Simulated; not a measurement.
Input and command of a calculation (plane waves; scalar-relativistic PAW potentials unless the input names others):

```yaml
crystal:
  lattice:
    - [-1.8071385607, 1.8071385607, 10.2613529795]
    - [1.8071385607, -1.8071385607, 10.2613529795]
    - [1.8071385607, 1.8071385607, -10.2613529795]
  atoms:
    - { symbol: Ca, position: [0.0510743735, 0.0510743735, 0.0] }
    - { symbol: Ca, position: [0.8010743735, 0.3010743735, 0.5] }
    - { symbol: H, position: [0.5360308332, 0.5360308332, 0.0] }
    - { symbol: H, position: [0.2860308332, 0.7860308332, 0.5] }
    - { symbol: Br, position: [0.9111947932, 0.9111947932, 0.0] }
    - { symbol: Br, position: [0.6611947932, 0.1611947932, 0.5] }
basis:
  ecutwfc: 420
kpoints:
  mp_grid: { grid: [10, 10, 10] }
hamiltonian:
  xc: gga
scf:
  occupations: { method: gaussian, width: 0.02 }
  max_iter: 50
output:
  forces: true
  eigenvalues: true
  stress: true
```

```bash
dft run input.yaml --threads 1 --pin off --max-ram 2560MiB --backend cpu --events-out ev --progress --plain --runs-dir out
```

Question: Will this input run?

Answer: The program refuses it, because of an unknown functional (hamiltonian.xc: "pbe" → "gga"). With the sound run's settings it is accepted.

Abridged log:
```
Error: YAML parse error: error: line 18 column 7: hamiltonian.xc: unknown variant `gga`, expected one of `lda`, `lda-pw`, `pw92`, `pbe`, `pbesol`, `rpbe`, `revpbe`, `blyp`, `pbe0`, `revpbe0`, `b3lyp`, `b3lyp5`, `hse06`, `wpbeh`, `hiss`, `lc_wpbe`, `cam_b3lyp`, `hf`, `r2scan`, `r2scanh`, `r2scan0`, `r2scan50`
  --> <input>:18:7
   |
16 |   mp_grid: { grid: [10, 10, 10] }
17 | hamiltonian:
18 |   xc: gga
   |       ^ hamiltonian.xc: unknown variant `gga`, expected one of `lda`, `lda-pw`, `pw92`, `pbe`, `pbesol`, `rpbe`, `revpbe`, `blyp`, `pbe0`, `revpbe0`, `b3lyp`, `b3lyp5`, `hse06`, `wpbeh`, `hiss`, `lc_wpbe`, `cam_b3lyp`, `hf`, `r2scan`, `r2scanh`, `r2scan0`, `r2scan50`
19 | scf:
20 |   occupations: { method: gaussian, width: 0.02 }
   |
```